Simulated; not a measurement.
Theory: DFT PBE, scalar-relativistic, plane waves, PAW. All cells share a 420 eV cutoff and Γ-centred k meshes spaced at most about 0.3 Å⁻¹ (about 0.25 or finer for metals, 2π included). Spin is collinear in cells that carry moments; the others ran without spin or lost their moments.

Temperature and zero-point effects are left out.

Compare these two cells of VMoS4, each relaxed at this level.

A. (parallel moments up to 0.8 μB)

Space group P-6m2 (No. 187). a = 3.184 Å, b = 3.184 Å, c = 14.083 Å, α = 90.00°, β = 90.00°, γ = 120.00°
```json
{"atom": "V", "site": "1e", "symmetry": "-6m2", "x": "0.6667", "y": "0.3333", "z": "0.0000"}
{"atom": "Mo", "site": "1d", "symmetry": "-6m2", "x": "0.3333", "y": "0.6667", "z": "0.5000"}
{"atom": "S", "site": "2i", "symmetry": "3m.", "x": "0.6667", "y": "0.3333", "z": "0.3891"}
{"atom": "S", "site": "2h", "symmetry": "3m.", "x": "0.3333", "y": "0.6667", "z": "0.1056"}
```

B. (no moments)

Space group P-3m1 (No. 164). a = 3.188 Å, b = 3.188 Å, c = 13.580 Å, α = 90.00°, β = 90.00°, γ = 120.00°
```tsv
atom	site	symmetry	x	y	z
V	1a	-3m.	0.0000	0.0000	0.0000
Mo	1b	-3m.	0.0000	0.0000	0.5000
S	2d	3m.	0.6667	0.3333	0.3832
S	2d	3m.	0.6667	0.3333	0.8921
```

Question: Which would you expect to be lower, and how large is the difference?

Answer: A is lower, by 148 meV/atom. A has V and Mo ordered on 2H molybdenite sites, space group P-6m2 (No. 187), 20.6 Å³/atom and no gap on its mesh; B has space group P-3m1 (No. 164), 19.9 Å³/atom and no gap. Counting S atoms around Mo and V (those within 1.25 times the shortest such distance or 1.15 times the sum of covalent radii, 1.27 where that leaves under three), A and B both have V 6, Mo 6. Their magnetic states differ too, which can make part of the margin. Both come from invented guesses.

Weakly bound directions are ill-defined at this level, which has no dispersion term (P-6m2, P-3m1), and this can change margins and order among such cells. No Hubbard U is applied to the 3d shell of V. Another magnetic order may lie lower. Cells relaxed within their symmetry can be saddle points.
